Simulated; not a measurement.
**C started on a N site next to C started on a N site in wurtzite AlN, 96 atoms, charge −1**

All numbers come from an electronic-structure code (PAW, plane waves, no spin–orbit coupling) at the single k point (¼, ¼, ¼) without its symmetry partners. The atoms were relaxed with PBEsol in a fixed cell; other functionals are single points on those atoms unless said otherwise. The valence top and gap of the host come from its small cell on a dense mesh, with the band extrema sought between the mesh points, lined up by the mean potential, PBEsol gap 4.09 eV, HSE06 gap 5.54 eV. The charge correction uses an assumed dielectric constant of 8.5.

Relaxed structure:

```yaml
crystal:
  lattice:
    - [9.34145, 0.00000, 0.00000]
    - [0.00000, 10.78657, 0.00000]
    - [0.00000, 0.00000, 9.96706]
  atoms:
    - { symbol: Al, position: [0.16555, 0.08276, 0.24927] }
    - { symbol: Al, position: [0.16611, 0.08288, 0.74957] }
    - { symbol: Al, position: [0.99991, 0.33353, 0.24988] }
    - { symbol: Al, position: [0.99990, 0.33343, 0.74923] }
    - { symbol: Al, position: [0.49990, 0.08446, 0.24897] }
    - { symbol: Al, position: [0.49989, 0.08243, 0.74948] }
    - { symbol: Al, position: [0.33059, 0.33208, 0.25211] }
    - { symbol: Al, position: [0.33317, 0.33227, 0.74805] }
    - { symbol: Al, position: [0.16767, 0.58302, 0.24729] }
    - { symbol: Al, position: [0.16630, 0.58282, 0.74825] }
    - { symbol: Al, position: [0.99993, 0.83230, 0.24806] }
    - { symbol: Al, position: [0.99992, 0.83258, 0.74855] }
    - { symbol: Al, position: [0.83426, 0.08278, 0.24922] }
    - { symbol: Al, position: [0.83371, 0.08292, 0.74957] }
    - { symbol: Al, position: [0.66924, 0.33223, 0.25229] }
    - { symbol: Al, position: [0.66659, 0.33230, 0.74808] }
    - { symbol: Al, position: [0.49986, 0.59157, 0.24267] }
    - { symbol: Al, position: [0.49989, 0.58254, 0.74105] }
    - { symbol: Al, position: [0.33213, 0.83493, 0.24790] }
    - { symbol: Al, position: [0.33300, 0.83338, 0.74737] }
    - { symbol: Al, position: [0.83216, 0.58307, 0.24729] }
    - { symbol: Al, position: [0.83355, 0.58286, 0.74828] }
    - { symbol: Al, position: [0.66766, 0.83495, 0.24793] }
    - { symbol: Al, position: [0.66680, 0.83340, 0.74732] }
    - { symbol: Al, position: [0.99993, 0.16676, 0.49933] }
    - { symbol: Al, position: [0.99994, 0.16722, 0.99951] }
    - { symbol: Al, position: [0.33219, 0.16358, 0.50000] }
    - { symbol: Al, position: [0.33323, 0.16750, 0.99984] }
    - { symbol: Al, position: [0.16680, 0.41614, 0.49887] }
    - { symbol: Al, position: [0.16700, 0.41646, 0.99975] }
    - { symbol: Al, position: [0.99994, 0.66583, 0.49779] }
    - { symbol: Al, position: [0.99996, 0.66636, 0.99861] }
    - { symbol: Al, position: [0.66765, 0.16359, 0.50001] }
    - { symbol: Al, position: [0.66661, 0.16757, 0.99989] }
    - { symbol: Al, position: [0.49987, 0.41143, 0.49629] }
    - { symbol: Al, position: [0.49984, 0.42035, 0.99728] }
    - { symbol: Al, position: [0.32937, 0.66610, 0.49563] }
    - { symbol: Al, position: [0.33316, 0.66777, 0.99510] }
    - { symbol: Al, position: [0.16537, 0.91638, 0.49873] }
    - { symbol: Al, position: [0.16640, 0.91699, 0.99852] }
    - { symbol: Al, position: [0.83309, 0.41616, 0.49896] }
    - { symbol: Al, position: [0.83284, 0.41651, 0.99979] }
    - { symbol: Al, position: [0.67043, 0.66609, 0.49573] }
    - { symbol: Al, position: [0.66674, 0.66775, 0.99507] }
    - { symbol: Al, position: [0.49988, 0.91479, 0.49742] }
    - { symbol: Al, position: [0.49994, 0.91719, 0.99856] }
    - { symbol: Al, position: [0.83449, 0.91637, 0.49868] }
    - { symbol: Al, position: [0.83349, 0.91701, 0.99847] }
    - { symbol: N, position: [0.99991, 0.16684, 0.19027] }
    - { symbol: N, position: [0.99990, 0.16658, 0.69033] }
    - { symbol: N, position: [0.33126, 0.16450, 0.19022] }
    - { symbol: N, position: [0.33293, 0.16459, 0.69087] }
    - { symbol: N, position: [0.16420, 0.41610, 0.19010] }
    - { symbol: N, position: [0.16625, 0.41642, 0.68993] }
    - { symbol: N, position: [0.99995, 0.66635, 0.18874] }
    - { symbol: N, position: [0.99995, 0.66639, 0.68912] }
    - { symbol: N, position: [0.66857, 0.16459, 0.19029] }
    - { symbol: N, position: [0.66689, 0.16462, 0.69087] }
    - { symbol: N, position: [0.49988, 0.41325, 0.69035] }
    - { symbol: N, position: [0.32980, 0.67149, 0.18453] }
    - { symbol: N, position: [0.33100, 0.66742, 0.68856] }
    - { symbol: N, position: [0.16510, 0.91718, 0.18902] }
    - { symbol: N, position: [0.16576, 0.91661, 0.68961] }
    - { symbol: N, position: [0.83567, 0.41616, 0.19014] }
    - { symbol: N, position: [0.83356, 0.41646, 0.69000] }
    - { symbol: N, position: [0.67002, 0.67153, 0.18454] }
    - { symbol: N, position: [0.66883, 0.66744, 0.68869] }
    - { symbol: N, position: [0.49992, 0.91747, 0.18948] }
    - { symbol: N, position: [0.49989, 0.91616, 0.68861] }
    - { symbol: N, position: [0.83471, 0.91718, 0.18898] }
    - { symbol: N, position: [0.83407, 0.91664, 0.68957] }
    - { symbol: N, position: [0.16501, 0.08204, 0.44018] }
    - { symbol: N, position: [0.16621, 0.08367, 0.94009] }
    - { symbol: N, position: [0.99991, 0.33265, 0.44068] }
    - { symbol: N, position: [0.99987, 0.33340, 0.93986] }
    - { symbol: N, position: [0.49991, 0.08194, 0.44017] }
    - { symbol: N, position: [0.49993, 0.08386, 0.94036] }
    - { symbol: N, position: [0.32922, 0.32781, 0.44349] }
    - { symbol: N, position: [0.33266, 0.33329, 0.93870] }
    - { symbol: N, position: [0.16331, 0.58236, 0.43816] }
    - { symbol: N, position: [0.16620, 0.58300, 0.93884] }
    - { symbol: N, position: [0.99991, 0.83248, 0.43920] }
    - { symbol: N, position: [0.99992, 0.83321, 0.93922] }
    - { symbol: N, position: [0.83481, 0.08204, 0.44012] }
    - { symbol: N, position: [0.83361, 0.08369, 0.94010] }
    - { symbol: N, position: [0.67062, 0.32784, 0.44365] }
    - { symbol: N, position: [0.66712, 0.33335, 0.93878] }
    - { symbol: N, position: [0.49994, 0.58615, 0.93319] }
    - { symbol: N, position: [0.33094, 0.83491, 0.43881] }
    - { symbol: N, position: [0.33309, 0.83513, 0.93786] }
    - { symbol: N, position: [0.83650, 0.58240, 0.43816] }
    - { symbol: N, position: [0.83368, 0.58303, 0.93886] }
    - { symbol: N, position: [0.66886, 0.83490, 0.43883] }
    - { symbol: N, position: [0.66678, 0.83513, 0.93780] }
    - { symbol: C, position: [0.49994, 0.41703, 0.19490] }
    - { symbol: C, position: [0.49993, 0.58108, 0.43949] }
```

Chemical potentials μ are those of reference phases of the elements at zero temperature by the same functional (the usual solids, diamond for C, grey Sn, and the molecules H2, N2, O2, F2, Cl2, Br2 and S8).

```
functional  E(defect) − E(host) − Σ nμ + q·E_VBM (eV)  monopole (eV)  alignment (eV)  formation energy at E_F = VBM (eV)  moment (μB)              wall time, shared host
    PBEsol                                      10.31           0.24            0.02                               10.57          1.0  4.2 s on NVIDIA GB200 (relaxation)
```

(1) Estimate the formation energy and moment that HSE06 gives on these atoms.

HSE06 one-electron levels near the gap (the ten most localised at most), from the host's valence top, not corrected for the charge's images:

```
level (eV)  spin  filling  atoms sharing it  element of the atom with most weight
      0.23  down     1.00               9.3                                     C
      0.25    up     1.00               8.6                                     C
      0.33    up     1.00               7.7                                     C
      0.41    up     1.00               6.2                                     C
      0.45  down     1.00               8.4                                     C
      0.48  down     1.00               8.8                                     C
      0.56  down     1.00               8.2                                     C
      0.57  down     1.00               9.8                                     C
      0.78    up     1.00               5.8                                     C
      2.68  down     0.00               5.3                                     C
```

All elements are taken at their own reference at once; growth conditions shift these energies, within the limits that competing phases set.

One k point and a cell of this size can leave errors of several tenths of an eV in such numbers.

## Answers

(1) 11.23 eV at E_F = VBM (10.97 eV before the monopole term 0.24 eV and the alignment 0.02 eV), moment 1.0 μB.
